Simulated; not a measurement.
The numbers come from plane-wave PAW DFT: r2SCAN, no spin polarisation, 500 eV, 8×8×8 Γ-centred k points, methfessel-paxton occupations (width 0.0981 eV). Nothing was relaxed.

Computed maps in the lattice plane spanned by a (left to right, 3.20 Å, 10 points from zero) and c (bottom to top, 4.52 Å, 14 points from zero), 111° apart, at height 0.700 along b. The fields are smooth PAW ones with compensation charges, not the true ones near nuclei.

Valence density. Digits on a logarithmic scale: 0 up to 0.03 e/Å³, each further digit a factor of 1.6, 9 from 1.3 e/Å³ up:
```
5555677765
5556899976
5568999985
5579999975
5689999965
6689999766
6678887666
7666666777
7665667767
7666667757
7666667777
6666667776
6666666666
5555566665
```

ELF. Ten even steps from '0' (0.00) to '9' (0.74):
```
5554223223
4532589832
4315999942
4229837932
4249879723
6249998336
7424542478
8732236866
7864478401
8854588101
9644588227
7433589889
5434577777
5445543345
```

Question: The cell is CoB2Mo2. Which atoms lie within 0.2 Å of this plane, and where (fractions of a and c)?

Answer: Mo at (0.50, 0.70), B at (0.80, 0.30). The whole cell:
```xyz
5
Lattice="0.0000 0.0000 3.1995 3.5567 -2.2889 1.5997 3.5567 2.2889 -1.5997" Properties=species:S:1:pos:R:3 pbc="T T T"
Co    0.0000    0.0000    0.0000
Mo    4.9793    0.0000    1.5997
Mo    2.1340    0.0000    1.5997
B     3.5567   -0.9156    3.1995
B     3.5567    0.9156    0.0000
```

Origin: a known structure type with other elements, at an estimated volume, so it need not be a known compound. Caveats: no spin polarisation, so a magnetic state may lie lower; the k mesh is coarse if the cell is a metal.

Run time: the run behind this (5 atoms in its input) took 74 s of wall time on one thread (processor not recorded). Launch command: `dft run input.yaml --threads 1 --pin off --max-ram 2560MiB --backend cpu --events-out ev --progress --plain --runs-dir out`. The program was a development build.
